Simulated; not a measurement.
# SrCd2Sb2, relaxation

The command:

```bash
dft run input.yaml --threads 2 --pin off --max-ram 2560MiB --backend cpu --events-out ev --progress --plain --runs-dir out
```

Input:

```yaml
crystal:
  lattice:
    - [2.387606, 4.13545, 0.0]
    - [-2.387606, 4.13545, 0.0]
    - [0.0, 0.0, 8.187896]
  atoms:
    - { symbol: Cd, position: [0.3333, 0.3334, 0.6311] }
    - { symbol: Cd, position: [0.6667, 0.6666, 0.3689] }
    - { symbol: Sr, position: [0.0, 0.0, 0.0] }
    - { symbol: Sb, position: [0.3333, 0.3334, 0.2688] }
    - { symbol: Sb, position: [0.6667, 0.6666, 0.7312] }
  symmetry: { tolerance: 0.0003 }
kpoints:
  mp_grid: { grid: [6, 6, 4], shift: [0, 0, 0] }
magnetization:
  noncollinear: true
  spin_orbit: true
scf:
  occupations: { method: methfessel_paxton, width: 0.024 }
  lower_state_search: "off"
hamiltonian:
  pseudopotentials: { kind: paw_fr }
  xc: pbe
basis:
  ecutwfc: 420
  fft_grid_basis: typed
relax:
  max_steps: 80
  f_tol: 0.03
output:
  forces: true
  stress: true
  eigenvalues: true
  bader: true
  populations: true
  elf: true
  write_potential: true
  volumetric_format: npy
  dos:
    e_range: [-12, 8]
    de: 0.05
    projected: { site_lists: { Cd: [Cd], Sb: [Sb], Sr: [Sr] } }
    method: { smearing: { sigma: 0.1, scheme: gaussian } }
  write_density: true
checkpoint:
  read: saved_state
```

Origin of the cell: a known structure type with other elements, at an estimated volume, so it need not be a known compound.

The saved state is a converged single point of the same cell.

Steps:

| step | ΔF (meV/atom) | max force component (eV/Å) | SCF iterations | step was |
| --- | --- | --- | --- | --- |
| 1 | 0.0 | 0.644 | 7 | accepted |
| 2 | -11.7 | 0.312 | 5 | accepted |
| 3 | -15.7 | 0.025 | 4 | accepted |
| 4 | -15.7 | 0.025 | 4 | accepted |

The starting structure.

Space group P-3m1 (No. 164); the run's cell has a = 4.775 Å, b = 4.775 Å, c = 8.188 Å, α = 90.00°, β = 90.00°, γ = 60.00°. Shortest distances: Cd–Sb 2.88 Å, Cd–Cd 3.49 Å, Sb–Sr 3.53 Å.

After:

Space group P-3m1 (No. 164); the run's cell has a = 4.775 Å, b = 4.775 Å, c = 8.188 Å, α = 90.00°, β = 90.00°, γ = 60.00°. Shortest distances: Cd–Sb 2.91 Å, Sb–Sr 3.45 Å, Cd–Cd 3.49 Å.

```yaml
crystal:
  lattice:
    - [2.38760, 4.13545, 0.00000]
    - [-2.38760, 4.13545, 0.00000]
    - [0.00000, 0.00000, 8.18790]
  atoms:
    - { symbol: Cd, position: [0.33333, 0.33333, 0.63064] }
    - { symbol: Cd, position: [0.66667, 0.66667, 0.36936] }
    - { symbol: Sr, position: [0.00000, 0.00000, 0.00000] }
    - { symbol: Sb, position: [0.33333, 0.33333, 0.25383] }
    - { symbol: Sb, position: [0.66667, 0.66667, 0.74617] }
```

```
Free energy lowered by                                                                 : 15.7 meV/atom
Final pressure                                                                         : -0.86 GPa
Relaxation steps listed                                                                : 4
Formation energy (elements under the same functional, gases as molecules, uncorrected) : -0.511 eV/atom
```

Caveats: the SCF threshold is looser than advised for a stress; the relaxation held the start's symmetry, so the end may be a saddle point.

The run took 3.6 min on 2 threads of Intel(R) Xeon(R) Platinum 8375C CPU @ 2.90GHz (Ice Lake) (shared host), peak memory 1.2 GiB, from a saved density.
